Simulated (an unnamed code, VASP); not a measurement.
One calculation of LiBr, two programs

Contents of INCAR:

```
PREC = Accurate
ENCUT = 520
EDIFF = 1E-6
ISMEAR = -1
SIGMA = 0.02
LREAL = False
LASPH = True
NELM = 100
ALGO = Fast
ISIF = 2
LWAVE = False
LCHARG = True
GGA = PE
LELF = True
LVHAR = True
NBANDS = 12
```

The input KPOINTS:

```
regular mesh
0
Gamma
  8 8 8
```

File POSCAR:

```
LiBr
1.0
    0.0000000000      2.6639530515      2.7395650468
    2.6639530515      0.0000000000      2.7395650468
    2.6639530515      2.6639530515      0.0000000000
Li Br
1 1
Direct
    0.0000000000      0.0000000000      0.0000000000
    0.5000000000      0.5000000000      0.5000000000
```

Input for the unnamed code:

```yaml
crystal:
  lattice:
    - [0.0, 2.6639530515, 2.7395650468]
    - [2.6639530515, 0.0, 2.7395650468]
    - [2.6639530515, 2.6639530515, 0.0]
  atoms:
    - { symbol: Li, position: [0.0, 0.0, 0.0] }
    - { symbol: Br, position: [0.5, 0.5, 0.5] }
kpoints:
  mp_grid: { grid: [8, 8, 8] }
  band_path:
    path:
      - [0.0, 0.0, 0.0]
      - [0.5, 0.0, 0.5]
      - [0.625, 0.25, 0.625]
      - [0.375, 0.375, 0.75]
      - [0.5, 0.5, 0.5]
      - [0.5, 0.25, 0.75]
      - [0.075, 0.075, 0.15]
    npoints: 1
hamiltonian:
  xc: pbe
scf:
  occupations: { method: fermi_dirac, width: 0.02 }
  n_extra_bands: 4
output:
  forces: true
  stress: true
  eigenvalues: true
```

Change from the starting cell: biaxial_xy strain -2.8%.

Alike in both runs: task single point; functional PBE; k mesh 8 × 8 × 8; occupations fermi-dirac, width 0.02 eV; no spin polarisation.

|  | VASP | unnamed code |
| --- | --- | --- |
| version | VASP 6.6.1 | unnamed code |
| potentials or method | VASP PAW PBE potentials, release 64 (Li_sv, Br) | plane waves, PAW |
| plane-wave cutoff (eV) | 520 | 420 |
| valence electrons in the cell | 10 | 10 |

VASP gave:

| Quantity | Value |
| --- | --- |
| gap on the k mesh at the Fermi level (eV) | 5.21 |

Problem. Estimate the unnamed code's values.

Solution. gap on the k mesh at the Fermi level (eV): 5.20.

With one functional, cell and mesh, what is left measures potentials, basis and numerics.

 A k mesh can miss the band edges.
